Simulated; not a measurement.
**AlGaAs2: the cell at several levels of theory**

How does the equilibrium cell of AlGaAs2, ordered on the rocksalt lattice (P4/mmm) with 4 atoms a cell depend on the functional? It is relaxed with PBE and r2SCAN. This is a trial cell built on a prototype, not taken from a measured structure, and it needn't be the compound's ground state.

Code: an electronic-structure code. PAW datasets, plane waves, zero pressure. No spin polarisation. The prototype was imposed, so other structures may be more stable.

**1. The cell**

This is the cell as the run starts from it, not yet at rest; its lengths are not the crystal's.

It is tetragonal, P4/mmm (No. 123); a = 3.575 Å, c = 5.056 Å in the conventional setting, 16.16 Å³ an atom. Al has 6 As at 2.53 Å; As has 2 Al at 2.53 Å and 4 Ga at 2.53 Å; Ga has 6 As at 2.53 Å; As has 2 Ga at 2.53 Å and 4 Al at 2.53 Å.

As a file:

```cif
data_structure
_symmetry_space_group_name_H-M 'P4/mmm'
_symmetry_Int_Tables_number 123
_cell_length_a 3.5753
_cell_length_b 3.5753
_cell_length_c 5.0562
_cell_angle_alpha 90.000
_cell_angle_beta 90.000
_cell_angle_gamma 90.000
_cell_volume 64.63
loop_
_atom_site_label
_atom_site_type_symbol
_atom_site_symmetry_multiplicity
_atom_site_Wyckoff_symbol
_atom_site_fract_x
_atom_site_fract_y
_atom_site_fract_z
_atom_site_occupancy
Al1 Al 1 a 0.00000 0.00000 0.00000 1
As1 As 1 b 0.00000 0.00000 0.50000 1
Ga1 Ga 1 d 0.50000 0.50000 0.50000 1
As2 As 1 c 0.50000 0.50000 0.00000 1
```

**2. PBE: cell and atoms**

input.yaml reads:

```yaml
crystal:
  lattice:
    - [3.5752577507, 0.0, 0.0]
    - [0.0, 3.5752577507, 0.0]
    - [0.0, 0.0, 5.056178]
  atoms:
    - { symbol: Al, position: [0.0, 0.0, 0.0] }
    - { symbol: As, position: [0.0, 0.0, 0.5] }
    - { symbol: Ga, position: [0.5, 0.5, 0.5] }
    - { symbol: As, position: [0.5, 0.5, 0.0] }
kpoints:
  mp_grid: { grid: [6, 6, 4] }
hamiltonian:
  xc: pbe
scf:
  occupations: { method: fermi_dirac, width: 0.02 }
relax:
  f_tol: 0.005
  cell: {}
```

The run is started by

```console
$ dft run input.yaml --threads 2 --pin off --max-ram 2211MiB --backend cpu --events-out ev --progress --plain --runs-dir out
```

The program printed (excerpt; [...] marks lines left out):

```text
Warning: RAYON_NUM_THREADS=2 ignored (pool sized by the plan → 2); use --threads N
[...]
Pseudopotentials: kind: paw
Pseudopotential: Al, paw, valence charge 3, recommended cutoff 420 eV (normal), Al.paw
Pseudopotential: As, paw, valence charge 15, recommended cutoff 420 eV (normal), As.paw
Pseudopotential: Ga, paw, valence charge 13, recommended cutoff 420 eV (normal), Ga.paw
Functional definition: PBE
[...]
Crystal: 4 atoms, lattice volume = 64.630 Å³
Basis set: ecut = 420 eV, 1245 PW (Γ), exchange–correlation on 48×48×72 points (8 copies of the dense FFT grid, shifted against one another)
Bands: 28, of which v1, the nominal top of the filled ones, is band 23 counted from 1 (22 counted from 0)
Symmetry: 16 space group operations
Space group: P4/mmm (ITA 123), of the structure as read, at distance tolerance 4.0e-5 Å
k-points: 30 of 144
[...]
SCF iter   1: F=—  HF=-14032.657498 eV  |F-HF|=—  |Δ(HF+E_count)|=         —  Δρ=3.35e-3  dr2=9.77e-3  ethr=1.77e-3  ⟨swp⟩=6.6  Hψ=3673  notcnv=0
[...]
relax step   1: F+E_penalty+E_count = -14032.65360107 eV  Δ(F+E_penalty+E_count) = +0.000e0 eV  max|allowed force component| = 4.684e-30 eV/Å  Δτ_max = 0.0000 Å  P = +18.924 GPa  Ω = 64.630 Å³  (7 SCF iters, dr2 threshold 1.00e-7 eV, accepted)
[...]
relax step   6: F+E_penalty+E_count = -14033.24705600 eV  Δ(F+E_penalty+E_count) = -1.070e-5 eV  max|allowed force component| = 2.219e-30 eV/Å  Δτ_max = 0.0000 Å  P = +0.004 GPa  Ω = 76.333 Å³  energy of the carried Pulay correction = -2.244e-5 eV  (4 SCF iters, dr2 threshold 3.26e-8 eV, accepted)
[...]
relax step   7: F+E_penalty+E_count = -14033.24706974 eV  Δ(F+E_penalty+E_count) = -1.374e-5 eV  max|allowed force component| = 1.183e-30 eV/Å  Δτ_max = 0.0000 Å  P = +0.004 GPa  Ω = 76.333 Å³  stress off target by 9.30e-3 GPa  SCF on the basis re-selected at this cell (its energy is not [...]
SCF converged after 5 iterations
Free energy (F): -14033.247070 eV
[...]
E sigma→0 (E₀):  -14033.245408 eV
Entropy (-TS):   -0.003324 eV (-0.831 meV/atom)
Fermi energy:    9.790101 eV
[...]
--- Forces (eV/Å), atoms counted from 1 ---
  atom   1  Al    -0.00000000     0.00000000     0.00000000
  atom   2  As    -0.00000000     0.00000000     0.00000000
  atom   3  Ga     0.00000000     0.00000000     0.00000000
  atom   4  As     0.00000000     0.00000000     0.00000000
[...]
--- Stress (GPa, compression-positive) ---
        0.001435       0.000000       0.000000
        0.000000       0.001435       0.000000
        0.000000       0.000000       0.009302
  P = ⅓ Tr σ = 0.0041 GPa (0.041 kbar)
--- Relaxed structure (5 steps of the walk, 5 accepted, 2 SCFs on fresh bases) ---
  F+E_penalty+E_count = -14033.24706974 eV   max|allowed force component| = 1.183e-30 eV/Å   (the final SCF, on the basis selected at the relaxed cell)
  cell:  # Å, volume = 76.3332 Å³
    - [3.779182928852403, -4.503997361547824e-34, 0.0]
    - [-4.503997361547824e-34, 3.779182928852403, 0.0]
    - [0.0, 0.0, 5.344628160629608]
  atoms:
    - { symbol: Al, position: [7.509470042411465e-36, -2.531651459131711e-36, 0.0] }
    - { symbol: As, position: [1.6064479258853948e-35, -8.41691913685348e-37, 0.5] }
    - { symbol: Ga, position: [0.5, 0.5, 0.5] }
    - { symbol: As, position: [0.5, 0.5, 0.0] }
```

Run time: 12 s. Hardware: 2 threads of Arm Neoverse V1, shared host; peak memory 0.39 GiB.

Ionic steps:

```
step  energy change (meV/atom)  largest force (eV/Å)  pressure (GPa)  volume (Å³/atom)
   1                       0.0                0.0000           18.92            16.158
   2                    -144.6                0.0000            1.88            18.638
   3                    -146.9                0.0000            0.44            18.960
   4                    -147.0                0.0000            0.02            19.060
   5                    -148.4                0.0000            0.10            19.060
   6                    -148.4                0.0000            0.00            19.083
   7                    -148.4                0.0000            0.00            19.083
```

Step 5 solves the same cell on a plane-wave basis chosen anew, so the energy can jump there without a move.

The table lists every geometry solved, with passes on a fresh basis, whose energies don't compare exactly with the rows above.

|  | before | after | change |
| --- | --- | --- | --- |
| a (Å) | 3.575 | 3.779 | +5.70 % |
| c (Å) | 5.056 | 5.345 | +5.70 % |
| volume (Å³/atom) | 16.158 | 19.083 | +18.11 % |
| shortest distance (Å) | 2.528 | 2.672 | +5.70 % |
| space group | P4/mmm | P4/mmm | same |

**3. Relaxation with r2SCAN**

It starts from the cell of step 2.

Changes to input.yaml since step 2:

```diff
@@ -2,5 +2,5 @@
   lattice:
-    - [3.5752577507, 0.0, 0.0]
-    - [0.0, 3.5752577507, 0.0]
-    - [0.0, 0.0, 5.056178]
+    - [3.7791829289, 0.0, 0.0]
+    - [0.0, 3.7791829289, 0.0]
+    - [0.0, 0.0, 5.3446281606]
   atoms:
@@ -13,3 +13,3 @@
 hamiltonian:
-  xc: pbe
+  xc: r2scan
 scf:
```

The run is started by

```console
$ dft run input.yaml --threads 2 --pin off --max-ram 2211MiB --backend cpu --events-out ev --progress --plain --runs-dir out
```

The program printed:

```text
Warning: RAYON_NUM_THREADS=2 ignored (pool sized by the plan → 2); use --threads N
Engine: dft, aarch64-unknown-linux-gnu
Pseudopotentials: kind: paw
Pseudopotential: Al, paw, valence charge 3, recommended cutoff 500 eV (meta_gga), Al.paw
Pseudopotential: As, paw, valence charge 15, recommended cutoff 500 eV (meta_gga), As.paw
Pseudopotential: Ga, paw, valence charge 13, recommended cutoff 500 eV (meta_gga), Ga.paw
Functional definition: r2SCAN
  parameter k0 = 0.174
  parameter k1 = 0.065
  parameter a1 = 4.9479
  exchange = r2scan_x(k0 = k0, k1 = k1, a1 = a1)
  correlation = r2scan_c
Crystal: 4 atoms, lattice volume = 76.333 Å³
Basis set: ecut = 500 eV, 1923 PW (Γ), exchange–correlation on 120×120×160 points (64 copies of the dense FFT grid, shifted against one another)
Bands: 28, of which v1, the nominal top of the filled ones, is band 23 counted from 1 (22 counted from 0)
Symmetry: 16 space group operations
Space group: P4/mmm (ITA 123), of the structure as read, at distance tolerance 4.2e-5 Å
k-points: 30 of 144
Non-local potential: Al, projectors of the file, l = 0: 2, l = 1: 2, l = 2: 1
Non-local potential: As, projectors of the file, l = 0: 2, l = 1: 2, l = 2: 3, l = 3: 1
Non-local potential: Ga, projectors of the file, l = 0: 2, l = 1: 2, l = 2: 3, l = 3: 1
PAW form: soft (Blöchl's): semilocal exchange-correlation on the pseudo side does not see the compensation charge
PAW frozen core: Al, regenerated for the run's functional (the file was generated under x = pbe(κ = 0.804, μ = 0.2195149727645171), c = pbe(β = 0.06672455060314922))
PAW frozen core: As, regenerated for the run's functional (the file was generated under x = pbe(κ = 0.804, μ = 0.2195149727645171), c = pbe(β = 0.06672455060314922))
PAW frozen core: Ga, regenerated for the run's functional (the file was generated under x = pbe(κ = 0.804, μ = 0.2195149727645171), c = pbe(β = 0.06672455060314922))
PAW one-centre angular grid: Al, 302 points (default); XC on 160 Gauss nodes
PAW one-centre angular grid: As, 590 points (default); XC on 160 Gauss nodes
PAW one-centre angular grid: Ga, 590 points (default); XC on 160 Gauss nodes
Initial density: superposition of atomic densities (neutral atoms: chi_scale 0, normalization atom), corrected by the library's trained network
Initial wavefunctions: pseudopotential atomic-orbital guess
Functional: x = r2scan, c = r2scan; τ floored in thin density (d = 2e-4 eV/Å³)
SCF iter   1: F=—  HF=-14060.350796 eV  |F-HF|=—  |Δ(HF+E_count)|=         —  Δρ=6.05e-3  dr2=3.07e-2  dr2_τ=7.09e-3  ethr=1.77e-3  ⟨swp⟩=6.5  Hψ=3547  notcnv=0
preconditioner: auto → Resta (q_TF=auto, 2.507 Å⁻¹)  ε∞=3.7  [insulator: Δε(μ)=0.057 eV  Ē_g=13.181 eV  σ=0.020 eV  W_gap=0.60  n_scr=20 (ndim 8)  ℏωp=21.7 eV  f_vac=0.000  D(μ)=1.62/eV (n_scr^D=6)  ε∞_Penn≈3.7]
SCF iter   2: F=—  HF=-14060.398618 eV  |F-HF|=—  |Δ(HF+E_count)|=   4.78e-2  Δρ=2.28e-3  dr2=6.37e-3  dr2_τ=4.77e-5  ethr=6.68e-5  ⟨swp⟩=2.9  Hψ=1958  notcnv=0  defer=18
preconditioner: auto → Kerker (q_TF=auto, 2.507 Å⁻¹)  [metal: Δε(μ)=0.033 eV  Ē_g=13.050 eV  σ=0.020 eV  W_gap=0.39  n_scr=20 (ndim 8)  ℏωp=21.7 eV  f_vac=0.000  D(μ)=2.57/eV (n_scr^D=20)]
SCF iter   3: F=—  HF=-14060.397688 eV  |F-HF|=—  |Δ(HF+E_count)|=   9.30e-4  Δρ=1.62e-3  dr2=2.79e-3  dr2_τ=1.48e-5  ethr=1.38e-5  ⟨swp⟩=2.0  Hψ=1344  notcnv=0  defer=18
SCF iter   4: F=—  HF=-14060.396994 eV  |F-HF|=—  |Δ(HF+E_count)|=   6.94e-4  Δρ=3.70e-4  dr2=1.25e-4  dr2_τ=2.37e-6  ethr=6.07e-6  ⟨swp⟩=2.3  Hψ=1213  notcnv=0  defer=18
SCF iter   5: F=—  HF=-14060.396967 eV  |F-HF|=—  |Δ(HF+E_count)|=   2.71e-5  Δρ=1.73e-4  dr2=1.72e-5  dr2_τ=4.40e-7  ethr=2.72e-7  ⟨swp⟩=2.0  Hψ=1502  notcnv=0  defer=18
SCF iter   6: F=—  HF=-14060.396967 eV  |F-HF|=—  |Δ(HF+E_count)|=   3.54e-7  Δρ=4.18e-5  dr2=1.70e-6  dr2_τ=3.66e-8  ethr=3.74e-8  ⟨swp⟩=2.3  Hψ=1206  notcnv=0  defer=18
SCF iter   7: F=—  HF=-14060.396967 eV  |F-HF|=—  |Δ(HF+E_count)|=   1.60e-7  Δρ=9.23e-6  dr2=1.05e-7  dr2_τ=9.62e-10  ethr=3.69e-9  ⟨swp⟩=2.0  Hψ=1060  notcnv=0  defer=18
SCF iter   8: F=-14060.396967 eV  HF=-14060.396967 eV  |F-HF|=2.40e-9  |Δ(HF+E_count)|=   7.06e-9  Δρ=2.47e-6  dr2=6.53e-9  dr2_τ=4.97e-11  ethr=2.17e-10  ⟨swp⟩=4.0  Hψ=2580  notcnv=0
SCF 1 converged in 8 iterations: F = -14060.396967 eV  dr2 = 6.53e-9
relax step   1: F+E_penalty+E_count = -14060.39696713 eV  Δ(F+E_penalty+E_count) = +0.000e0 eV  max|allowed force component| = 1.176e-29 eV/Å  Δτ_max = 0.0000 Å  P = -2.145 GPa  Ω = 76.333 Å³  (8 SCF iters, dr2 threshold 1.00e-7 eV, accepted)
Crystal: 4 atoms, lattice volume = 73.772 Å³
Basis set: ecut = 500 eV, 1875 PW (Γ), exchange–correlation on 120×120×160 points (64 copies of the dense FFT grid, shifted against one another)
Initial density: handed on by an earlier stage of this run
Initial wavefunctions: those handed on with the density
iter 1 solved again at ethr=9.19e-7 eV; its pass at ethr=3.10e-3 eV (dr2=4.23e-4 eV) is discarded
SCF iter   1: F=—  HF=-14060.394953 eV  |F-HF|=—  |Δ(HF+E_count)|=         —  Δρ=7.77e-4  dr2=4.25e-4  dr2_τ=2.94e-3  ethr=9.19e-7  ⟨swp⟩=1.8  Hψ=4388  notcnv=0
preconditioner: auto → Resta (q_TF=auto, 2.522 Å⁻¹)  ε∞=3.8  [insulator: Δε(μ)=0.050 eV  Ē_g=13.218 eV  σ=0.020 eV  W_gap=0.55  n_scr=20 (ndim 8)  ℏωp=22.0 eV  f_vac=0.000  D(μ)=2.10/eV (n_scr^D=14)  ε∞_Penn≈3.8]
SCF iter   2: F=—  HF=-14060.409460 eV  |F-HF|=—  |Δ(HF+E_count)|=   1.45e-2  Δρ=7.94e-4  dr2=5.38e-4  dr2_τ=3.97e-6  ethr=9.19e-7  ⟨swp⟩=3.9  Hψ=2091  notcnv=0
SCF iter   3: F=—  HF=-14060.409478 eV  |F-HF|=—  |Δ(HF+E_count)|=   1.87e-5  Δρ=4.70e-4  dr2=1.56e-4  dr2_τ=1.23e-6  ethr=9.19e-7  ⟨swp⟩=2.1  Hψ=1090  notcnv=0
SCF iter   4: F=—  HF=-14060.409531 eV  |F-HF|=—  |Δ(HF+E_count)|=   5.30e-5  Δρ=1.91e-4  dr2=1.21e-5  dr2_τ=3.67e-7  ethr=3.39e-7  ⟨swp⟩=2.0  Hψ=1256  notcnv=0
SCF iter   5: F=—  HF=-14060.409519 eV  |F-HF|=—  |Δ(HF+E_count)|=   1.22e-5  Δρ=5.39e-5  dr2=2.39e-6  dr2_τ=1.81e-8  ethr=2.62e-8  ⟨swp⟩=2.0  Hψ=1407  notcnv=0
SCF iter   6: F=-14060.409519 eV  HF=-14060.409519 eV  |F-HF|=3.12e-7  |Δ(HF+E_count)|=   2.34e-7  Δρ=1.63e-5  dr2=3.21e-7  dr2_τ=1.88e-9  ethr=8.70e-10  ⟨swp⟩=2.9  Hψ=3517  notcnv=0
SCF 2 converged in 6 iterations: F = -14060.409519 eV  dr2 = 3.21e-7
relax step   2: F+E_penalty+E_count = -14060.40951852 eV  Δ(F+E_penalty+E_count) = -1.255e-2 eV  max|allowed force component| = 6.804e-29 eV/Å  Δτ_max = 0.0000 Å  P = +0.723 GPa  Ω = 73.772 Å³  energy of the carried Pulay correction = +4.653e-4 eV  (6 SCF iters, dr2 threshold 4.00e-7 eV, accepted)
Crystal: 4 atoms, lattice volume = 74.401 Å³
Basis set: ecut = 500 eV, 1891 PW (Γ), exchange–correlation on 120×120×160 points (64 copies of the dense FFT grid, shifted against one another)
iter 1 solved again at ethr=6.20e-8 eV; its pass at ethr=3.10e-3 eV (dr2=2.85e-5 eV) is discarded
SCF iter   1: F=—  HF=-14060.409755 eV  |F-HF|=—  |Δ(HF+E_count)|=         —  Δρ=2.01e-4  dr2=2.79e-5  dr2_τ=1.88e-4  ethr=6.20e-8  ⟨swp⟩=2.3  Hψ=4217  notcnv=0
preconditioner: auto → Resta (q_TF=auto, 2.518 Å⁻¹)  ε∞=3.8  [insulator: Δε(μ)=0.044 eV  Ē_g=13.166 eV  σ=0.020 eV  W_gap=0.50  n_scr=20 (ndim 8)  ℏωp=22.0 eV  f_vac=0.000  D(μ)=2.40/eV (n_scr^D=20)  ε∞_Penn≈3.8]
SCF iter   2: F=—  HF=-14060.410751 eV  |F-HF|=—  |Δ(HF+E_count)|=   9.96e-4  Δρ=2.11e-4  dr2=4.06e-5  dr2_τ=2.78e-7  ethr=6.06e-8  ⟨swp⟩=4.0  Hψ=2041  notcnv=0
SCF iter   3: F=—  HF=-14060.410750 eV  |F-HF|=—  |Δ(HF+E_count)|=   3.96e-7  Δρ=1.23e-4  dr2=1.11e-5  dr2_τ=8.07e-8  ethr=6.06e-8  ⟨swp⟩=2.1  Hψ=1078  notcnv=0
SCF iter   4: F=—  HF=-14060.410754 eV  |F-HF|=—  |Δ(HF+E_count)|=   3.34e-6  Δρ=4.80e-5  dr2=7.74e-7  dr2_τ=2.45e-8  ethr=2.42e-8  ⟨swp⟩=2.1  Hψ=1301  notcnv=0
SCF iter   5: F=-14060.410753 eV  HF=-14060.410753 eV  |F-HF|=9.13e-8  |Δ(HF+E_count)|=   8.44e-7  Δρ=1.40e-5  dr2=1.75e-7  dr2_τ=1.46e-9  ethr=8.70e-10  ⟨swp⟩=4.0  Hψ=2893  notcnv=0
SCF 3 converged in 5 iterations: F = -14060.410753 eV  dr2 = 1.75e-7
relax step   3: F+E_penalty+E_count = -14060.41075260 eV  Δ(F+E_penalty+E_count) = -1.234e-3 eV  max|allowed force component| = 2.416e-30 eV/Å  Δτ_max = 0.0000 Å  P = -0.033 GPa  Ω = 74.401 Å³  energy of the carried Pulay correction = +3.495e-4 eV  (5 SCF iters, dr2 threshold 4.00e-7 eV, accepted)
Initial wavefunctions: pseudopotential atomic-orbital guess (no wavefunctions were taken with the density)
iter 1 solved again at ethr=7.07e-8 eV; its pass at ethr=3.10e-3 eV (dr2=3.25e-5 eV) is discarded
SCF iter   1: F=—  HF=-14060.410418 eV  |F-HF|=—  |Δ(HF+E_count)|=         —  Δρ=2.32e-5  dr2=2.92e-7  dr2_τ=1.03e-7  ethr=7.07e-8  ⟨swp⟩=2.9  Hψ=5463  notcnv=0
preconditioner: auto → Resta (q_TF=auto, 2.518 Å⁻¹)  ε∞=3.8  [insulator: Δε(μ)=0.045 eV  Ē_g=13.168 eV  σ=0.020 eV  W_gap=0.51  n_scr=20 (ndim 8)  ℏωp=22.0 eV  f_vac=0.000  D(μ)=2.36/eV (n_scr^D=20)  ε∞_Penn≈3.8]
SCF iter   2: F=—  HF=-14060.410411 eV  |F-HF|=—  |Δ(HF+E_count)|=   6.74e-6  Δρ=1.48e-5  dr2=1.36e-7  dr2_τ=3.05e-9  ethr=6.35e-10  ⟨swp⟩=2.0  Hψ=1213  notcnv=0
SCF iter   3: F=—  HF=-14060.410411 eV  |F-HF|=—  |Δ(HF+E_count)|=   2.18e-8  Δρ=1.63e-6  dr2=2.31e-9  dr2_τ=1.74e-10  ethr=2.95e-10  ⟨swp⟩=2.0  Hψ=1207  notcnv=0
SCF iter   4: F=—  HF=-14060.410411 eV  |F-HF|=—  |Δ(HF+E_count)|=   5.22e-9  Δρ=1.22e-6  dr2=9.84e-10  dr2_τ=9.21e-12  ethr=5.02e-12  ⟨swp⟩=2.0  Hψ=1383  notcnv=0
SCF iter   5: F=—  HF=-14060.410411 eV  |F-HF|=—  |Δ(HF+E_count)|=  4.00e-11  Δρ=4.53e-7  dr2=1.37e-10  dr2_τ=2.49e-12  ethr=2.14e-12  ⟨swp⟩=2.1  Hψ=1266  notcnv=0
SCF iter   6: F=—  HF=-14060.410411 eV  |F-HF|=—  |Δ(HF+E_count)|=  6.37e-11  Δρ=2.96e-7  dr2=4.35e-11  dr2_τ=4.71e-13  ethr=1.00e-12  ⟨swp⟩=4.0  Hψ=2825  notcnv=0
SCF iter   7: F=-14060.410411 eV  HF=-14060.410411 eV  |F-HF|=9.09e-12  |Δ(HF+E_count)|=  3.64e-12  Δρ=7.61e-8  dr2=7.02e-12  dr2_τ=9.51e-14  ethr=1.00e-12  ⟨swp⟩=4.0  Hψ=2585  notcnv=0
SCF 4 converged in 7 iterations: F = -14060.410411 eV  dr2 = 7.02e-12
relax step   4: F+E_penalty+E_count = -14060.41041127 eV  Δ(F+E_penalty+E_count) = +3.413e-4 eV  max|allowed force component| = 2.662e-30 eV/Å  Δτ_max = 0.0000 Å  P = -0.035 GPa  Ω = 74.401 Å³  stress off target by 4.71e-2 GPa  SCF on the basis re-selected at this cell (its energy is not comparable with the rows above)  (7 SCF iters)
basis re-selected at this cell: Δ(F+E_penalty+E_count) = +3.413e-4 eV, ΔP = -0.002 GPa vs the last step (what re-selecting the basis moved, of the pressure what is left beyond the Pulay correction that the steps carried, after the strain that the cell walked since its last selection, with what the two solves' SCF thresholds leave and, on support functions, any second-order correction that the steps lacked; it is no measure of the basis error at this ecutwfc). This SCF's stress stands 4.71e-2 GPa from its target on what of the cell is left free (relax.cell.stress_tol is 5.00e-2 GPa) and its largest allowed force component is 2.66e-30 eV/Å (relax.f_tol is 5.00e-3 eV/Å): within both
SCF converged after 7 iterations
Free energy (F): -14060.410411 eV
Harris-Foulkes:  -14060.410411 eV  (|F-HF|=9.09e-12)
Internal energy: -14060.407400 eV  (E = F + TS)
E sigma→0 (E₀):  -14060.408905 eV
Entropy (-TS):   -0.003012 eV (-0.753 meV/atom)
Fermi energy:    9.983652 eV
--- Per-component energies (eV) ---
  E_band       = -499.536014
  E_kinetic    = 345.341707
  E_local      = -5520.928010  (includes V_loc(G=0)·N_el)
  E_nonlocal   = -904.497244
  E_hartree    = 2907.317634
  E_xc         = -248.182359
  E_vxc        = -260.463877  (∫ρ·V_xc dr)
  E_paw        = -6171.414429  (= ΣΔE_a)
  E_vpaw       = 13.110692  (= ΣTr[D̂ρ^β])
  E_aug_tail   = -0.000051  (compensation charges beyond the density's cutoff)
  E_vtau       = 13.265465  (kinetic-family band-sum trace: ∫τ·v_τ [+ j·A + Jᵃ·Aᵃ] dr)
  E_ewald      = -4464.416653
  E_core_change = -3.627993  (= ΣΔE_core)
  E_smearing   = -0.003012  (= −TS)
  E_closure    = -0.000000  (closes the sum)
  Σ components = -14060.410411   (vs F -14060.410411, Δ=0.00e0)
--- Forces (eV/Å), atoms counted from 1 ---
  atom   1  Al    -0.00000000     0.00000000     0.00000000
  atom   2  As    -0.00000000     0.00000000     0.00000000
  atom   3  Ga     0.00000000     0.00000000     0.00000000
  atom   4  As    -0.00000000     0.00000000     0.00000000
  max |Σ_I F_I| component: 1.97e-30 eV/Å
--- Stress (GPa, compression-positive) ---
       -0.047095       0.000000       0.000000
        0.000000      -0.047095       0.000000
        0.000000       0.000000      -0.010780
  P = ⅓ Tr σ = -0.0350 GPa (-0.350 kbar)
--- Relaxed structure (3 steps of the walk, 3 accepted, 1 SCFs on fresh bases) ---
  F+E_penalty+E_count = -14060.41041127 eV   max|allowed force component| = 2.662e-30 eV/Å   (the final SCF, on the basis selected at the relaxed cell)
  cell:  # Å, volume = 74.4011 Å³
    - [3.7467262910908543, -6.863209929507886e-34, 0.0]
    - [-6.863209929507886e-34, 3.7467262910908543, 0.0]
    - [0.0, 0.0, 5.2999953503767525]
  atoms:
    - { symbol: Al, position: [-3.071565185585978e-36, 1.8662674545332527e-38, 0.0] }
    - { symbol: As, position: [6.2053392863230645e-37, -3.981370569670939e-37, 0.49999999999999994] }
    - { symbol: Ga, position: [0.5, 0.5, 0.49999999999999994] }
    - { symbol: As, position: [0.5, 0.5, 0.0] }
```

Run time: 19 s. Hardware: 2 threads of Arm Neoverse V1, shared host; peak memory 0.56 GiB.

The steps:

| step | energy change (meV/atom) | largest force (eV/Å) | pressure (GPa) | volume (Å³/atom) |
| --- | --- | --- | --- | --- |
| 1 | 0.0 | 0.0000 | -2.14 | 19.083 |
| 2 | -3.1 | 0.0000 | 0.72 | 18.443 |
| 3 | -3.4 | 0.0000 | -0.03 | 18.600 |
| 4 | -3.4 | 0.0000 | -0.03 | 18.600 |

Step 4 solves the same cell on a plane-wave basis chosen anew, so the energy can jump there without a move.

The table lists every geometry solved, with passes on a fresh basis, whose energies don't compare exactly with the rows above.

|  | before | after | change |
| --- | --- | --- | --- |
| a (Å) | 3.779 | 3.747 | -0.86 % |
| c (Å) | 5.345 | 5.300 | -0.84 % |
| volume (Å³/atom) | 19.083 | 18.600 | -2.53 % |
| shortest distance (Å) | 2.672 | 2.649 | -0.86 % |
| space group | P4/mmm | P4/mmm | same |

**4. All levels compared**

| level | a (Å) | c (Å) | volume (Å³/atom) | space group | SCF geometries |
| --- | --- | --- | --- | --- | --- |
| PBE | 3.779 | 5.345 | 19.083 | P4/mmm | 7 |
| r2SCAN | 3.747 | 5.300 | 18.600 | P4/mmm | 4 |

In words: The first relaxation changed the volume by +18.1 % from the start. The volume runs from r2SCAN (least) to PBE (most), a spread of 2.6 %, or 0.9 % in length if all axes shared it alike.
